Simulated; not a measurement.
Computed with an electronic-structure code, DFT PBE, scalar-relativistic, plane waves, PAW. Settings: cutoff 420 eV, Γ-centred meshes spaced at most about 0.3 Å⁻¹, and about 0.25 Å⁻¹ or finer for metals (2π included), Gaussian smearing. No spin polarisation.

Temperature and zero-point effects are left out.

Question: Order these relaxed structures of SiF by energy, lowest first, with the energy over the lowest of them.
1. Space group Cmcm (No. 63), orthorhombic, a = 3.919 Å, b = 12.874 Å, c = 2.489 Å. Around Si lie 4 F at 2.32 Å, 2 Si at 2.49 Å and 2 Si at 2.71 Å; F is surrounded by 4 Si at 2.32 Å and 2 F at 2.49 Å.
2. Space group P6_3/mmc (No. 194), hexagonal, a = 4.028 Å, c = 8.056 Å. Si is surrounded by 3 F at 2.45 Å, 1 Si at 2.49 Å, 4 F at 2.64–2.78 Å and 3 Si at 2.79 Å; F on a site of symmetry -3m has 6 Si at 2.45 Å and 6 F at 3.08 Å (long contacts); F on a site of symmetry -6m2 has 8 Si at 2.64–2.78 Å and 6 F at 3.08 Å (long contacts).

Answer: 1 (0 meV/atom), 2 (166 meV/atom). Counting F atoms around Si (those within 1.25 times the shortest such distance or 1.15 times the sum of covalent radii; the shortest distance is added where it is long for a bond): cell 1 has Si 4 from 2.3 Å; cell 2 has Si 7 from 2.4 Å. Cell 1 holds Si–Si chains (shortest 2.49 Å); cell 2 holds Si–Si pairs (shortest 2.49 Å). Both come from invented guesses. The lowest form computed isn't among them: it has space group Pmma (No. 51), 17.2 Å³/atom and lies 0.46 eV/atom below the best shown.

Weakly bound directions are ill-defined at this level, which has no dispersion term (Cmcm), and this can change margins and order among such cells. Cells relaxed within their symmetry can be saddle points. Some structure types and database cells were kept out of the candidates from the start, so a known form may be missing.
